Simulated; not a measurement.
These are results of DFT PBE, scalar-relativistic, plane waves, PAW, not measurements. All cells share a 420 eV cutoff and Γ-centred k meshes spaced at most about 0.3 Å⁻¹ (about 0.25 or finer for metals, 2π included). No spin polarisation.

These are static total energies at zero pressure.

Two forms of Sb3S2 were relaxed alike.

A.

```xyz
5
Lattice="3.2788 1.8930 4.5666 -3.2788 1.8930 4.5666 0.0000 -3.7860 4.5666" Properties=species:S:1:pos:R:3 pbc="T T T"
Sb   -1.7844    1.0302    5.9875
Sb    0.0000   -2.0604    5.9875
Sb    1.7844    1.0302    5.9875
S     0.0000    0.0000    4.0796
S     0.0000    0.0000   13.1368
```

B.

```xyz
5
Lattice="4.2796 2.4708 2.2337 -4.2796 2.4708 2.2337 0.0000 -4.9416 2.2337" Properties=species:S:1:pos:R:3 pbc="T T T"
Sb    2.1398    1.2354    1.1169
Sb   -2.1398    1.2354    1.1169
Sb    0.0000   -2.4708    1.1169
S     0.0000    0.0000    4.6914
S     0.0000    0.0000    2.0098
```

Question: Which is lower in energy, and by how much?

Answer: B is lower, by 157 meV/atom. A has space group R3m (No. 160), 34.0 Å³/atom and no gap on its mesh; B has space group R-3m (No. 166), 28.3 Å³/atom and no gap. Counting S atoms around Sb (those within 1.25 times the shortest such distance or 1.15 times the sum of covalent radii, 1.27 where that leaves under three; a plus sign parts nearer from farther groups), A has Sb 2+1 and B has Sb 2. A holds Sb–Sb units of three or more atoms (shortest 2.99 Å); in B the shortest Sb–Sb distance is 3.33 Å, near bonding range too. Even the lower one lies +0.10 eV/atom against the reference forms of the elements (uncorrected), so neither is stable at this level. In A, Sb has 1 S at 2.63 Å, 1 S at 2.81 Å, 2 Sb at 2.99 Å and 1 S at 3.17 Å; S on its first site is surrounded by 3 Sb at 2.81 Å and 3 Sb at 3.17 Å; around S on its second site lie 3 Sb at 2.63 Å. In B, around Sb lie 2 S at 2.63 Å; S has 3 Sb at 2.63 Å and 1 S at 2.68 Å. Both come from invented guesses. The lowest form computed isn't among them: it has the anti-tetradymite type, space group R-3m (No. 166), 26.4 Å³/atom and lies 167 meV/atom below the best shown.

Weakly bound directions are ill-defined at this level, which has no dispersion term (R3m), and this can change margins and order among such cells. These runs have no spin–orbit coupling, which can matter for Sb. In R3m, R-3m an odd number of electrons in the primitive cell allows no gap without spin; a larger cell or a magnetic state could open one. Cells relaxed within their symmetry can be saddle points. Some types were kept out of the candidates beforehand, so the set may lack a known form.
